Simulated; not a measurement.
# One structure, 3 elements: Ca3P, Ca3As, Ca3Bi

Plane-wave DFT with scalar-relativistic PAW potentials, cutoff 420 eV, Γ-centred meshes chosen by cell and gap, Gaussian smearing with energies taken to zero width. Every cell was relaxed (cell and atoms) in a run of its own, within the symmetry of its start. Functional: PBE.

All members share space group P6_3/mmc and the same sites; only the element on one set of sites changes (P, As, Bi). Members needn't be the stable form of their composition. Energies over the elements, where given, are against the elements' standard states in the same functional (H₂, N₂, O₂ and halogens uncorrected, Hg as a solid). The first member:

Space group P6_3/mmc (No. 194). a = 5.246 Å, b = 5.246 Å, c = 9.510 Å, α = 90.00°, β = 90.00°, γ = 120.00°
```json
{"atom": "Ca", "site": "2b", "symmetry": "-6m2", "x": "0.0000", "y": "0.0000", "z": "0.2500"}
{"atom": "Ca", "site": "4f", "symmetry": "3m.", "x": "0.3333", "y": "0.6667", "z": "0.5577"}
{"atom": "P", "site": "2c", "symmetry": "-6m2", "x": "0.3333", "y": "0.6667", "z": "0.2500"}
```

```csv
compound,V (Å³/atom),a (Å),c (Å),energy over elements (eV/atom)
Ca3P,28.33,5.246,9.510,-0.381
Ca3Bi,35.86,5.664,10.325,-0.365
```

Task: Predict the member with As.

Result: V (Å³/atom) 30.27, a (Å) 5.366, c (Å) 9.713, energy over elements (eV/atom) -0.437. Interpolating linearly in period between P and Bi would give 30.84 Å³/atom (1.9 % too large), with -0.375 eV/atom over the elements. Over the whole series the volume grows at each step down the group; all are metallic on the mesh; binding against the elements is strongest for As.

Spin-orbit coupling is left out, which matters for the bands of heavy elements. For Tl, Pb and Bi spin-orbit coupling shifts energies too.

Cost: 7 timed runs behind this needed 4 s to 3.9 min of wall time each (median 23 s), on one thread of various AMD EPYC, Arm Neoverse and Intel Xeon processors (where recorded). Launch command of the longest: `dft run input.yaml --threads 1 --pin off --max-ram 2560MiB --backend cpu --events-out ev --progress --plain --runs-dir out`. Some hosts were shared, so the times are rough. The program was a development build.
